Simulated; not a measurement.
Theory: DFT PBE, scalar-relativistic, plane waves, PAW, and for the lanthanide a 4f-in-core norm-conserving potential. All cells share a 770 eV cutoff and Γ-centred k meshes spaced at most about 0.3 Å⁻¹ (about 0.25 or finer for metals, 2π included). No spin polarisation.

Temperature and zero-point effects are left out.

Problem. Which of these relaxed structures of ErTl3Br is the lowest in energy?
A.

```cif
data_structure
_symmetry_space_group_name_H-M 'Pm-3m'
_symmetry_Int_Tables_number 221
_cell_length_a 6.0663
_cell_length_b 6.0663
_cell_length_c 6.0663
_cell_angle_alpha 90.000
_cell_angle_beta 90.000
_cell_angle_gamma 90.000
_cell_volume 223.24
loop_
_atom_site_label
_atom_site_type_symbol
_atom_site_symmetry_multiplicity
_atom_site_Wyckoff_symbol
_atom_site_fract_x
_atom_site_fract_y
_atom_site_fract_z
_atom_site_occupancy
Er1 Er 1 a 0.00000 0.00000 0.00000 1
Tl1 Tl 3 d 0.50000 0.00000 0.00000 1
Br1 Br 1 b 0.50000 0.50000 0.50000 1
```

B.

```cif
data_structure
_symmetry_space_group_name_H-M 'R-3m:H'
_symmetry_Int_Tables_number 166
_cell_length_a 6.5207
_cell_length_b 6.5207
_cell_length_c 16.3394
_cell_angle_alpha 90.000
_cell_angle_beta 90.000
_cell_angle_gamma 120.000
_cell_volume 601.67
loop_
_atom_site_label
_atom_site_type_symbol
_atom_site_symmetry_multiplicity
_atom_site_Wyckoff_symbol
_atom_site_fract_x
_atom_site_fract_y
_atom_site_fract_z
_atom_site_occupancy
Er1 Er 3 b 0.66667 0.33333 0.83333 1
Tl1 Tl 9 d 0.16667 0.33333 0.83333 1
Br1 Br 3 a 0.00000 0.00000 0.00000 1
```

Solution. B. The other, A, lies 299 meV/atom higher. Forms: B R-3m; A Pm-3m. Counting Er or Tl atoms around Br (for each partner element, those within 1.25 times its shortest distance or 1.15 times the sum of covalent radii, where it is the nearest in units of that sum or under 1.3; the shortest distance is added where it exceeds 1.18 times the sum of covalent radii): B has Br 6 from 3.3 Å; A has Br 12 from 4.3 Å. Both come from invented guesses. The lowest form computed isn't among them: it has space group P4/mmm (No. 123), 34.2 Å³/atom and lies 89 meV/atom below the best shown.

Spin–orbit coupling, which can matter for Tl, is left out. Cells relaxed within their symmetry can be saddle points. Some structure types and database cells were kept out of the candidates from the start, so a known form may be missing.

The lanthanide is trivalent by construction, without f bands, f moments or other valences.
